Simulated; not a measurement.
CuO:

```
Cu O
1.0
     3.17953    0.00000    0.00000
    -1.58977    2.75356    0.00000
     0.00000    0.00000    4.43149
Cu O
2 2
Cartesian
  0.0000 0.0000 0.0000
  0.0000 0.0000 2.2157
  0.0000 1.8357 1.1079
  1.5898 0.9179 3.3236
```

Measurements of this composition are mostly on another form, of space group No. 15.

Base run:

```yaml
Program: an electronic-structure code
Functional: LDA
Potentials_or_basis: built-in PAW
Cutoff: "420 eV (not typed: the program's choice for these potentials)"
k_mesh: 10 × 10 × 6
Occupations: fermi-dirac, width 0.05 eV
Spin: no spin polarisation
Hubbard_terms: Cu d U = 2 eV
```

Its results: band gap on the k mesh none (metal or under the smearing width); pressure -9.1 GPa.

Problem. The run is repeated on the same cell with these changes: hubbard terms from Cu d U = 2 eV to none; hubbard projectors from ortho-atomic (the default) to none. What comes out?

Solution. Band gap on the k mesh none (metal or under the smearing width); pressure -9.9 GPa.

Caveats: the run has no spin polarisation; the PAW data sets come from PBE, with cores solved anew for the run's functional, which leaves a small shift of forces and pressure; U without spin polarisation on a metal has little footing (some runs); semilocal functionals often make such compounds metallic where correlation or magnetic order opens a gap, which also shifts bond lengths (some runs).

Of two timed runs behind this (inputs of 4 atoms), the shorter took 5.8 s of wall time and the longer 6.9 s, on 2 threads of Arm Neoverse V2. Launch command: `dft run input.yaml --threads 2 --pin off --max-ram 5632MiB --backend cpu --events-out ev --progress --plain --runs-dir out`. The hosts were shared, and the program was a development build.
